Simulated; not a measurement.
The elements of this relaxed trial crystal are hidden behind letters.

```
lattice vectors (Å)
   0.0000    3.2902    3.2902
   3.2902    0.0000    3.2902
   3.2902    3.2902    0.0000
fractional positions
X 0.2500 0.2500 0.2500
X 0.7500 0.7500 0.7500
X 0.5000 0.5000 0.5000
Z 0.0000 0.0000 0.0000
```

Computed with DFT PBE, scalar-relativistic, plane waves, PAW. The final run on the 4-atom cell used 420 eV, a Γ-centred 12×12×12 mesh, 0.10 eV smearing and no spin polarisation.

- Space group: Fm-3m (No. 225)
- Conventional cell: a = 6.580 Å
- Volume per atom: 17.81 Å³
- Density: 3.63 g/cm³
- Energy over the elements: +0.18 eV/atom
- Gap on the 12×12×12 mesh of the 4-atom cell: 0 eV (a metal)

Energies are uncorrected and count from the elements' standard states at the same level.

**Question.** X is a p-block element of period 3 and Z is a p-block element of period 4. Which elements are they?

**Answer.** X = Al, Z = As, so the formula is Al3As, here in the BiF3 (D0_3) type. Density times volume gives a mean mass of 3.63 × 17.81/1.6605 = 38.9 u per atom, and this set has 39.0 u. Among the elements that the hints allow, noble gases aside, only these give it. Al on a site of symmetry -43m is surrounded by 4 Al at 2.85 Å, 4 As at 2.85 Å and 6 Al at 3.29 Å; Al on a site of symmetry m-3m is surrounded by 8 Al at 2.85 Å and 6 As at 3.29 Å; around As lie 8 Al at 2.85 Å and 6 Al at 3.29 Å.

A structure relaxed within its symmetry needn't be a true minimum. Another cell of Al3As relaxed alike, in Pmmn, lies 85 meV/atom lower, so this cell isn't the stable form at this level.

Wall time of the runs, where recorded: PBE single point (4 atoms), 1.3 s; PBE cell relaxation (3 runs, 4 to 8 atoms), 5.9 s to 5.5 min each. They ran on one thread of Arm Neoverse V2. Launch command: `dft run input.yaml --threads 1 --pin off --max-ram 2560MiB --backend cpu --events-out ev --progress --plain --runs-dir out`. Each time covers all that its run computed. The hosts were shared, so the times are rough. The program was a development build.
